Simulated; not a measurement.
Theory: DFT PBE, scalar-relativistic, plane waves, PAW. All cells share a 420 eV cutoff and Γ-centred k meshes spaced at most about 0.3 Å⁻¹ (about 0.25 or finer for metals, 2π included). No spin polarisation.

Temperature and zero-point effects are left out.

Compare these two cells of LiB2, each relaxed at this level.

1. Space group Immm (No. 71), orthorhombic, a = 1.775 Å, b = 2.742 Å, c = 9.152 Å. Li has 2 Li at 1.77 Å, 8 B at 2.44 Å, 2 Li at 2.74 Å and 2 B at 2.76 Å; B is surrounded by 2 B at 1.77 Å and 4 B at 1.88 Å.

2. Space group P-62m (No. 189), hexagonal, a = 6.931 Å, c = 3.072 Å. Around Li on a site of symmetry -6 lie 3 B at 2.35 Å, 6 B at 2.76 Å and 2 Li at 3.07 Å; Li on a site of symmetry -62m is surrounded by 3 B at 2.35 Å, 6 B at 2.70 Å and 2 Li at 3.07 Å; B on its first site has 2 B at 1.54 Å, 2 Li at 2.35 Å and 2 Li at 2.70 Å; B on its second site is surrounded by 2 B at 1.54 Å, 1 Li at 2.35 Å and 4 Li at 2.76 Å.

Problem. Which form is favoured at zero pressure, and by what margin per atom?

Solution. Cell 2 is lower, by 102 meV/atom. Cell 1 has space group Immm (No. 71), 7.4 Å³/atom and no gap on its mesh; cell 2 has space group P-62m (No. 189), 14.2 Å³/atom and no gap. Counting B atoms around Li (those within 1.25 times the shortest such distance or 1.15 times the sum of covalent radii; a plus sign parts nearer from farther groups), cell 1 has Li 8+2 and cell 2 has Li 3+6. Cell 1 holds B–B nets (shortest 1.77 Å); cell 2 holds B–B chains (shortest 1.54 Å). The lower one is the more open, so pressure narrows the difference. Even the lower one lies +0.32 eV/atom against the reference forms of the elements (uncorrected), so neither is stable at this level. Both come from invented guesses. The lowest form computed isn't among them: it has space group Cmmm (No. 65), 9.0 Å³/atom and lies 0.33 eV/atom below the best shown.

Cells relaxed within their symmetry can be saddle points. Some structure types and database cells were kept out of the candidates from the start, so a known form may be missing.
